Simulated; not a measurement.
An input:

```yaml
crystal:
  lattice:
    - [-1.7895377336, 1.7895377336, 1.7895377336]
    - [1.7895377336, -1.7895377336, 1.7895377336]
    - [1.7895377336, 1.7895377336, -1.7895377336]
  atoms:
    - { symbol: Zr, position: [0.0, 0.0, 0.0] }
hamiltonian:
  xc: pbe
  pseudopotentials:
    kind: paw
    paw:
      Zr: "pseudopotentials/Zr.paw"
basis:
  ecutwfc: 420
  fft_grid_basis: typed
kpoints:
  mp_grid: { grid: [14, 14, 14], shift: [0, 0, 0] }
magnetization:
  spin_polarized: false
scf:
  occupations: { method: fermi_dirac, width: 0.1 }
  lower_state_search: "off"
output:
  stress: true
```

Terminal output

```
Engine: dft, x86_64-unknown-linux-gnu
Pseudopotentials: kind: paw
Pseudopotential: Zr, paw, valence charge 12, recommended cutoff 420 eV (normal) 
Functional definition: PBE
  parameter kappa = 0.804
  parameter beta = 0.06672455060314922
  exchange = pbe_x(kappa = kappa, mu = beta*pi^2/3)
  correlation = pbe_c(beta = beta)
Crystal: 1 atoms, lattice volume = 22.924 Å³
Basis set: ecut = 420 eV, 429 PW (Γ)
Bands: 10, of which v1, the nominal top of the filled ones, is band 6 counted from 1 (5 counted from 0)
Symmetry: 48 space group operations
Space group: Im-3m (ITA 229), of the structure as read, at distance tolerance 2.8e-5 Å
k-points: 104 of 2744
Non-local potential: Zr, projectors of the file, l = 0: 3, l = 1: 2, l = 2: 2, l = 3: 2
PAW form: soft (Blöchl's): semilocal exchange-correlation on the pseudo side does not see the compensation charge
PAW one-centre angular grid: Zr, 590 points (default); XC on 64 Gauss nodes
Initial density: superposition of atomic densities (neutral atoms: chi_scale 0, normalization atom), corrected by the library's trained network
Initial wavefunctions: pseudopotential atomic-orbital guess
Functional: x = pbe(κ = 0.804, μ = 0.2195149727645171), c = pbe(β = 0.06672455060314922)
SCF iter   1: F=—  HF=-4183.782827 eV  |F-HF|=—  |Δ(HF+E_count)|=         —  Δρ=2.28e-3  dr2=9.37e-4  ethr=1.77e-3  ⟨swp⟩=5.0  Hψ=5852  notcnv=0
SCF iter   2: F=—  HF=-4183.782268 eV  |F-HF|=—  |Δ(HF+E_count)|=   5.59e-4  Δρ=8.73e-4  dr2=9.02e-5  ethr=7.81e-6  ⟨swp⟩=1.8  Hψ=1991  notcnv=0
SCF iter   3: F=—  HF=-4183.782295 eV  |F-HF|=—  |Δ(HF+E_count)|=   2.74e-5  Δρ=2.19e-4  dr2=5.36e-6  ethr=7.51e-7  ⟨swp⟩=1.1  Hψ=1070  notcnv=0
iter 4 did not close the SCF: its close was put off for the readings that it lacked (scf_convergence_deferred on its scf_iter line)
SCF iter   4: F=-4183.782298 eV  HF=-4183.782298 eV  |F-HF|=3.87e-8  |Δ(HF+E_count)|=   3.02e-6  Δρ=2.00e-5  dr2=3.23e-8  ethr=4.47e-8  ⟨swp⟩=2.1  Hψ=1245  notcnv=0
iter 5 did not close the SCF: its close was put off for the readings that it lacked (scf_convergence_deferred on its scf_iter line)
SCF iter   5: F=-4183.782298 eV  HF=-4183.782298 eV  |F-HF|=2.39e-10  |Δ(HF+E_count)|=   4.40e-8  Δρ=3.22e-6  dr2=9.93e-10  ethr=2.70e-10  ⟨swp⟩=2.1  Hψ=1683  notcnv=0
SCF iter   6: F=-4183.782298 eV  HF=-4183.782298 eV  |F-HF|=7.28e-12  |Δ(HF+E_count)|=  1.68e-10  Δρ=3.98e-7  dr2=1.87e-11  ethr=8.27e-12  ⟨swp⟩=1.1  Hψ=2966  notcnv=0
SCF 1 converged in 6 iterations: F = -4183.782298 eV  dr2 = 1.87e-11
SCF converged after 6 iterations
Free energy (F): -4183.782298 eV
Harris-Foulkes:  -4183.782298 eV  (|F-HF|=7.28e-12)
Internal energy: -4183.720916 eV  (E = F + TS)
E sigma→0 (E₀):  -4183.751607 eV
Entropy (-TS):   -0.061382 eV (-61.382 meV/atom)
Fermi energy:    13.966868 eV
--- Per-component energies (eV) ---
  E_band       = -93.010710
  E_kinetic    = 333.217498
  E_local      = -620.104670  (includes V_loc(G=0)·N_el)
  E_nonlocal   = 80.939078
  E_hartree    = 192.220341
  E_xc         = -161.530023
  E_vxc        = -190.781250  (∫ρ·V_xc dr)
  E_paw        = -2954.262330  (= ΣΔE_a)
  E_vpaw       = -80.722021  (= ΣTr[D̂ρ^β])
  E_aug_tail   = 0.000025  (compensation charges beyond the density's cutoff)
  E_ewald      = -1054.200835
  E_smearing   = -0.061382  (= −TS)
  E_closure    = 0.000000  (closes the sum)
  Σ components = -4183.782298   (vs F -4183.782298, Δ=0.00e0)
--- Stress (GPa, compression-positive) ---
       -0.120406       0.000000      -0.000000
       -0.000000      -0.120406       0.000000
       -0.000000      -0.000000      -0.120406
  P = ⅓ Tr σ = -0.1204 GPa (-1.204 kbar)
```

Launched by

```sh
dft run input.yaml --threads 1 --pin off --max-ram 3584MiB --backend cpu --events-out ev --progress --plain --runs-dir out
```

On 1 thread of Intel(R) Xeon(R) Platinum 8259CL CPU @ 2.50GHz (Skylake/Cascade Lake) (shared host) this took about 2.6 s of wall time and 2.6 s of CPU time.
